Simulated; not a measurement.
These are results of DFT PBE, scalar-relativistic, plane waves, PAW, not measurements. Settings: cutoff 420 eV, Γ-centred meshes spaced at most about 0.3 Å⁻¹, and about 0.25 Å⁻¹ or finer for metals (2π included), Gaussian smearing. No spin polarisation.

Each guess is relaxed in cell and atoms at zero pressure, on a coarse mesh first where it starts far from rest and then on a converged one. The steps can't lower the symmetry of the start, but it can rise. Energies are static (0 K, no zero-point motion).

Two unrelaxed guesses for NaH₆:

Guess 1.

```xyz
7
Lattice="3.7929 0.0000 0.0000 0.0000 3.7929 0.0000 0.0000 0.0000 3.7929" Properties=species:S:1:pos:R:3 pbc="T T T"
Na    1.8964    1.8964    1.8964
H     0.0000    1.8964    1.8964
H     1.8964    0.0000    1.8964
H     1.8964    1.8964    0.0000
H     1.8964    0.0000    0.0000
H     0.0000    1.8964    0.0000
H     0.0000    0.0000    1.8964
```

Guess 2.

```xyz
7
Lattice="3.9996 0.0000 0.0000 0.0000 3.9996 0.0000 0.0000 0.0000 3.9996" Properties=species:S:1:pos:R:3 pbc="T T T"
Na    1.9998    1.9998    1.9998
H     0.0000    0.0000    1.1975
H     0.0000    0.0000    2.8021
H     1.1975    0.0000    0.0000
H     2.8021    0.0000    0.0000
H     0.0000    1.1975    0.0000
H     0.0000    2.8021    0.0000
```

Question: Where do they end, and which end is lower?

Answer: Guess 2 ends lower, by 0.91 eV/atom. Guess 1: Pm-3m at 7.8 Å³/atom → Pm-3m at 6.9 Å³/atom; Guess 2: Pm-3m at 9.1 Å³/atom → Pm-3m at 9.4 Å³/atom. Counting H atoms around Na (those within 1.25 times the shortest such distance or 1.15 times the sum of covalent radii; the shortest distance is added where it is long for a bond), the end of guess 1 has Na 6 and the end of guess 2 has Na 24 from 2.9 Å. The end of guess 2 holds H–H pairs (shortest 0.81 Å); in the end of guess 1 the shortest H–H distance is 1.82 Å. End of guess 1. Conventional cell: a = 3.645 Å. Na is surrounded by 6 H at 1.82 Å; H on its first site is surrounded by 2 Na at 1.82 Å and 4 H at 1.82 Å; H on its second site is surrounded by 4 H at 1.82 Å (long contacts). End of guess 2. Conventional cell: a = 4.034 Å. Na is surrounded by 24 H at 2.88 Å; H has 1 H at 0.81 Å, 4 H at 2.28 Å and 4 Na at 2.88 Å.

Ends held by symmetry can be saddle points. Even the lowest of the cells shown lies +0.21 eV/atom against the elements. With hydrogen, zero-point motion can shift such differences by 10 meV/atom or more. Some candidate types were left out of the draw beforehand, so a known form may be missing.
